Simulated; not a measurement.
Relaxed sheet of ZnS (a trial structure of the honeycomb type), cell area A = 12.970 Å²:

```xyz
2
Lattice="3.8699 0.0000 0.0000 -1.9349 3.3514 0.0000 0.0000 0.0000 28.0000" Properties=species:S:1:pos:R:3 pbc="T T F"
Zn    0.0000    2.2343   14.0009
S     1.9349    1.1171   13.9991
```

Theory: DFT PBE+D3(BJ), scalar-relativistic, plane waves, PAW. Settings: cutoff 420 eV, Γ-centred mesh 9×9×1 on the computed 2-atom cell, Gaussian smearing of 0.02 eV; no spin polarisation. No periodic images along c.

Under biaxial strain, atoms relaxed, stress positive in compression; ΔE is the free energy at this smearing, of which the stress is the derivative:

```csv
strain (%),σxx (N/m),σyy (N/m),ΔE (meV/cell),thickness (Å)
-2,2.095,2.095,32.13,0.002
+2,-1.642,-1.642,28.05,0.002
```

Q: Which in-plane elastic constants follow from the stresses?

A: With εxx = εyy = ε the tension along x is (C11 + C12)ε. The central difference gives C11 + C12 = (2.095 − (-1.642))/0.04 = 93.4 N/m and C22 + C12 = 93.4 N/m. The layer modulus for a change of area, (C11 + C22 + 2C12)/4, is 46.7 N/m.

Q: Do the energies agree?

A: The second difference [ΔE(−ε) + ΔE(+ε)]/(A·ε²) = (32.13 + 28.05) meV/(12.970 Å² × 0.0004) × 16.02 N/m per eV/Å² = 185.8 N/m should equal C11 + C22 + 2C12 = 186.8 N/m; they differ by 0.5 %, so the two routes agree. The stress in compression and in tension differ in size because of the third-order constants.

Q: The gap on the k mesh is 2.815 eV at −2 %, 2.597 eV unstrained and 2.366 eV at +2 %. What is its slope?

A: On the stretched side -115 meV a percent, on the compressed side -109 meV a percent.

The sheet stays essentially flat at both strains, so equal biaxial strain leaves the bond angles almost unchanged and acts nearly entirely on the Zn–S bond length. The layer modulus of 46.7 N/m therefore measures bond stretching, and it is far below that of graphene or hexagonal BN, as expected for longer, more polar bonds with weak π overlap. The larger stress in compression reflects the usual anharmonicity of a bond, whose repulsive wall is steeper than its attractive side.

The gap falls steadily from compression to tension. The conduction-band edge is probably an antibonding Zn 4s–S state, which drops as the bonds lengthen and the overlap weakens, while the S 3p valence edge shifts less. The absolute gaps are probably too small, as is usual for a semilocal functional, though the sign of the slope should be more robust. Equal biaxial strain doesn't probe the resistance to shear, so neither Young's modulus nor Poisson's ratio follows from these data.

Wall time of the runs with 2 atoms in the input, where recorded: PBE+D3(BJ) relaxation (5 runs), 15 to 35 s each on one thread (processor not recorded); PBE+D3(BJ) cell relaxation, 67 s on one thread of Intel Xeon at 2.5 GHz (Skylake/Cascade Lake). Launch command of the longest: `dft run input.yaml --threads 1 --pin off --max-ram 2560MiB --backend cpu --events-out ev --progress --plain --runs-dir out`. The times give a sense of scale, and aren't a controlled comparison. Some hosts were shared, so the times are rough. The program was a development build.
